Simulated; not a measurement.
Level of theory: DFT PBE, scalar-relativistic, plane waves, PAW. All cells share a 420 eV cutoff and Γ-centred k meshes spaced about 0.3 Å⁻¹ or finer (0.25 for metals, 2π included). Collinear spin where magnetic atoms keep a moment.

All energies are static (0 K, no zero-point motion).

Two forms of Ta4NiO11 were relaxed alike.

A. (ferromagnetic moments up to 0.6 μB)

```xyz
16
Lattice="1.9550 -14.8297 0.0000 1.9550 14.8297 0.0000 0.0000 0.0000 3.8859" Properties=species:S:1:pos:R:3 pbc="T T T"
Ta    1.9550    8.7683    0.0000
Ta    1.9550  -12.5908    0.0000
Ta    1.9550   12.5908    0.0000
Ta    1.9550   -8.7683    0.0000
Ni    1.9550    0.0000    0.0000
O     1.9550   10.6812    0.0000
O     1.9550   -6.5569    0.0000
O     1.9550    1.8850    0.0000
O     1.9550   -1.8850    0.0000
O     0.0000    0.0000    0.0000
O     1.9550  -10.6812    0.0000
O     1.9550    6.5569    0.0000
O     1.9550  -12.6913    1.9429
O     1.9550   12.6913    1.9429
O     1.9550   -8.7305    1.9429
O     1.9550    8.7305    1.9429
```

B. (ferromagnetic moments up to 0.7 μB)

```xyz
16
Lattice="3.8400 0.0000 0.0000 0.0000 3.9160 0.0000 0.0000 0.0000 13.4327" Properties=species:S:1:pos:R:3 pbc="T T T"
Ta    0.0000    1.9580   11.3565
Ta    0.0000    1.9580    2.0762
Ta    0.0000    0.0000    8.6349
Ta    0.0000    0.0000    4.7978
Ni    0.0000    0.0000    0.0000
O     0.0000    1.9580    0.0000
O     0.0000    0.0000   10.8055
O     1.9200    1.9580   11.2648
O     0.0000    0.0000    2.6272
O     1.9200    1.9580    2.1679
O     0.0000    1.9580    9.1618
O     0.0000    1.9580    4.2709
O     0.0000    0.0000    6.7164
O     1.9200    0.0000    8.6585
O     1.9200    0.0000    4.7742
O     1.9200    0.0000    0.0000
```

Question: Which is lower in energy, and by how much?

Answer: A is lower, by 159 meV/atom. A has space group Cmmm (No. 65), 14.1 Å³/atom and no gap on its mesh; B has space group Pmmm (No. 47), 12.6 Å³/atom and no gap. Counting O atoms around Ni and Ta (those within 1.25 times the shortest such distance or 1.15 times the sum of covalent radii; a plus sign parts nearer from farther groups), A has Ta 5+1, Ni 4 and B has Ta 6, Ni 4. The lower one is the more open, so pressure narrows the difference. Both come from trial cells of a structure search.

Spin–orbit coupling, which can matter for Ta, is left out. No Hubbard U is applied to the open shell of Ni. The magnetic state reached may not be the lowest. In such compounds a missing gap is often an artefact of a semilocal functional without U, since the open shell pins the Fermi level. Cells relaxed within their symmetry can be saddle points. Some types were kept out of the candidates beforehand, so the set may lack a known form.

The preference for A probably comes from how the oxygen is bonded, not from packing, since the denser form loses. Both contain Ni in a square of four O, but in A the squares share corners into chains, and every O also binds Ta. In B they join into sheets where one O bridges only two Ni, with no Ta within bonding range. Divalent Ni supplies far too little bond strength to satisfy that O, while the other sheet O binds Ta as well and is well supplied. This local charge imbalance may be what outweighs B's more complete Ta octahedra, though no calculation here separates the two effects.

Formal charges give d0 Ta and d8 Ni. Moments of 0.6 and 0.7 μB fit neither the diamagnetic state usual for square-planar d8 nor a full high-spin ion, which suggests partly filled, Ni–O hybridised bands that the functional may delocalise too much. Ni(II) in tantalates normally sits in octahedra, so the ordering ranks two unusual frameworks and doesn't show that A would survive against separation into trirutile nickel tantalate and tantalum pentoxide.

Of two of the runs behind this (PBE cell relaxation; inputs of 16 atoms), the shorter needed 36 min of wall time and the longer 44 min, on one thread of Intel Xeon Platinum 8375C (Ice Lake). Launch command: `dft run input.yaml --threads 1 --pin off --max-ram 2816MiB --backend cpu --events-out ev --progress --plain --runs-dir out`. The hosts were shared, and the program was a development build.
